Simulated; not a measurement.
Polymorphs of YF

Level of theory: DFT PBE, scalar-relativistic, plane waves, PAW. All cells share a 420 eV cutoff and Γ-centred k meshes spaced at most about 0.3 Å⁻¹ (about 0.25 or finer for metals, 2π included). No spin polarisation.

The zero of energy is the elements' standard structures at the same level (F₂ as a molecule); no fitted shifts are applied.

These are static total energies at zero pressure. The comparison covers the computed candidates alone.

Invented guesses were relaxed alike, and ends that match in structure were merged. ΔE counts from the first row. Coordination counts F atoms around Y (those within 1.25 times the shortest such distance or 1.15 times the sum of covalent radii, 1.27 where that leaves under three; a plus sign parts nearer from farther groups). The ends were matched against large subsets of the Crystallography Open Database and the Materials Project, so a missing match doesn't prove that a structure is unreported.

```csv
#,reached from,type and space group,atoms,Å³/atom,coordination,ΔE (meV/atom),gap on mesh (eV),in databases
1,ordered vacancies on the anion sites of fluorite,"litharge, P4/nmm (No. 129)",4,19.8,Y 4,0,0.00,no match
2,a known structure type,R-3m (No. 166),4,19.8,Y 4,88,0.00,-
3,close-packed anion layers stacked AB,P6_3mc (No. 186),4,20.5,Y 1+3,302,0.00,no match
4,CuPt (L1_1) type (R-3m),R-3m (No. 166),2,17.5,Y 6,551,0.00,no match
```

The lowest: Space group P4/nmm (No. 129), tetragonal, a = 3.712 Å, c = 5.738 Å. Y is surrounded by 4 F at 2.40 Å; F has 4 Y at 2.40 Å and 4 F at 2.62 Å. Its energy over the elements is −2.59 eV/atom. Whether it is stable depends on the other phases of the system, which aren't compared here. An observed structure of this formula, if there is one, may be missing.

```
Y F
1.0
     3.71154    0.00000    0.00000
     0.00000    3.71154    0.00000
     0.00000    0.00000    5.73802
Y F
2 2
Direct
  0.50000 0.00000 0.73368
  0.00000 0.50000 0.26632
  0.00000 0.00000 0.00000
  0.50000 0.50000 0.00000
```

The second: Space group R-3m (No. 166), trigonal, a = 3.768 Å, c = 19.331 Å. Around Y lie 4 F at 2.42–2.51 Å; around F lie 4 Y at 2.42–2.51 Å and 3 F at 2.61 Å. Counting F atoms around Y, the first and the second both have Y 4. Shaken at random and relaxed again, row 1 came back. Cells without such a test can be saddle points. Some structure types and database cells were kept out of the candidates from the start, so a known form may be missing.
